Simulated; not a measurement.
Na2SO4: 23Na nuclear quadrupole resonance

Cell: a structure deposited in the COD whose atoms were relaxed with PBE, the cell held.

Space group Fddd:1 (No. 70); a = 5.8500, b = 9.7500, c = 12.2900 Å.

| site | Wyckoff | site symmetry | x | y | z |
| --- | --- | --- | --- | --- | --- |
| Na | 16f | .2. | 0.5000 | 0.6842 | 0.5000 |
| S | 8a | 222 | 0.0000 | 0.0000 | 0.0000 |
| O | 32h | 1 | 0.8524 | 0.9094 | 0.9313 |

One atom of each set is listed; the run and its k-mesh use a cell of 14 atoms with edges of 7.84, 6.81, 5.69 Å.

The numbers come from a DFT calculation (LDA, plane waves and PAW (field gradients read without the response of the frozen cores, which leaves them typically 4 to 6 % off), scalar-relativistic, 420 eV cutoff, Γ-centred 5×5×5 k-points, Fermi–Dirac smearing 0.02 eV).

23Na: I = 3/2, Q = 104.0 mb (year-2017 value). Static lattice, zero field.

Problem. At which frequencies do the 23Na NQR lines lie?

Solution. For I = 3/2 there is one line, ν = (|C_Q|/2)(1 + η²/3)^½.

```json
{"site": "Na", "atoms": "4", "V_zz (10²¹ V/m²)": "-1.05", "C_Q (MHz)": "-2.65", "η": "0.62", "line frequencies (MHz)": "1.41"}
```

At this cell the principal stresses reach 5 GPa in size with LDA, which can matter for small gradients. The largest force is 0.6 eV/Å, so the atoms aren't at the calculated equilibrium and relaxing them would move these values.

The run took 6.1 s of wall time (6 s of CPU time) and 0.57 GiB at its peak, on 1 thread of AMD EPYC 9R45 (Zen 5) (x86_64; 16 cores open to the job, memory cap 3.0 GiB, no GPU), a shared host with a load of 0.2 a core.
